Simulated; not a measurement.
# Ag started on an Al site in wurtzite AlN, 96 atoms, charge −2

All numbers come from an electronic-structure code (PAW, plane waves, no spin–orbit coupling) at the single k point (¼, ¼, ¼) without its symmetry partners. The atoms were relaxed with PBEsol in a fixed cell; other functionals are single points on those atoms unless said otherwise. The valence top and gap of the host come from its small cell on a dense mesh, with the band extrema sought between the mesh points, lined up by the mean potential, PBEsol gap 4.09 eV, HSE06 gap 5.54 eV. The charge correction uses an assumed dielectric constant of 8.5.

Cell: a = 9.341 Å, b = 10.787 Å, c = 9.967 Å, α = 90.00°, β = 90.00°, γ = 90.00°.

Nearest atoms after relaxation, from the placed atom (for vacancies from the middle of the vacant sites): N at 2.22 Å, N at 2.22 Å, N at 2.22 Å, N at 2.22 Å, Al at 2.99 Å, Al at 3.01 Å, Al at 3.01 Å, Al at 3.09 Å.

Chemical potentials μ are those of reference phases of the elements at zero temperature by the same functional (the usual solids, diamond for C, grey Sn, and the molecules H2, N2, O2, F2, Cl2, Br2 and S8).

```
functional  E(defect) − E(host) − Σ nμ + q·E_VBM (eV)  monopole (eV)  alignment (eV)  formation energy at E_F = VBM (eV)  moment (μB)                            wall time, shared host
    PBEsol                                      10.32           0.95           -0.34                               10.93  0 (no spin)  3.6 min on 7 threads of Neoverse-V2 (relaxation)
     HSE06                                      12.31           0.95           -0.32                               12.94  0 (no spin)                10 min on 7 threads of Neoverse-V2
```

HSE06 one-electron levels near the gap (the ten most localised at most), from the host's valence top, not corrected for the charge's images:

```tsv
level (eV)	spin	filling	atoms sharing it	element of the atom with most weight
-0.22	both	2.00	28.8	N
-0.09	both	2.00	9.4	Ag
-0.06	both	2.00	10.0	Ag
1.33	both	2.00	6.0	Ag
1.36	both	2.00	5.3	Ag
1.48	both	2.00	5.9	Ag
```

All elements are taken at their own reference at once; growth conditions shift these energies, within the limits that competing phases set.

One k point and a cell of this size can leave errors of several tenths of an eV in such numbers.
